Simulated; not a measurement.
A relaxed cell of Sn4As3 is given with its symmetry left out. The cell was found from a structure generator's guess, not taken from experiment.

The calculation used DFT PBE, scalar-relativistic, plane waves, PAW. Cutoff 420 eV, Γ-centred mesh, Gaussian smearing, no spin polarisation.

```yaml
crystal:
  lattice:
    - [-3.50205, 3.50205, 4.31550]
    - [3.50205, -3.50205, 4.31550]
    - [3.50205, 3.50205, -4.31550]
  atoms:
    - { symbol: Sn, position: [0.62485, 0.81929, 0.44414] }
    - { symbol: Sn, position: [0.37515, 0.18071, 0.55586] }
    - { symbol: Sn, position: [0.81929, 0.37515, 0.19444] }
    - { symbol: Sn, position: [0.18071, 0.62485, 0.80556] }
    - { symbol: As, position: [0.68798, 0.68798, 0.00000] }
    - { symbol: As, position: [0.00000, 0.00000, 0.00000] }
    - { symbol: As, position: [0.31202, 0.31202, 0.00000] }
```

Energies over the elements count from the elements' standard structures at the same level, with no fitted energy shifts. The references include grey tin.

(1) What space group does it have?

(2) What is its formation energy per atom?

(3) Is it a metal?

Results:

(1) I4/m (No. 87). Conventional cell: a = 7.004 Å, c = 8.631 Å. Sn is surrounded by 3 As at 2.90–2.92 Å, 1 Sn at 3.08 Å and 2 Sn at 3.40 Å; As on a site of symmetry 4 has 1 As at 2.69 Å, 4 Sn at 2.90 Å and 1 As at 3.24 Å; As on a site of symmetry 4/m is surrounded by 2 As at 2.69 Å and 4 Sn at 2.92 Å.

(2) +0.20 eV/atom. It can't be a ground state, since the elements alone are lower.

(3) Yes, bands cross the Fermi level on the 8×8×8 mesh.

The last run used an 8×8×8 mesh for its 7-atom cell and Gaussian smearing of 0.10 eV. An odd number of electrons in the primitive cell allows no gap without spin; a larger cell or a magnetic state could open one. The cell is a metal run without spin; a magnetic state may lie lower. The reference form of As is held partly by dispersion forces, which this level lacks. Symmetry constrained the relaxation, so the result can be a saddle point.

Wall-clock times with 7 atoms in the input, where recorded: PBE single point, 4.5 s; PBE cell relaxation (2 runs), 57 to 85 s each. They ran on 4 threads of Arm Neoverse V1. Launch command: `dft run input.yaml --threads 4 --pin off --max-ram 8192MiB --backend cpu --events-out ev --progress --plain --runs-dir out`. This isn't a like-for-like benchmark. The hosts were shared with other jobs. The program was a development build.
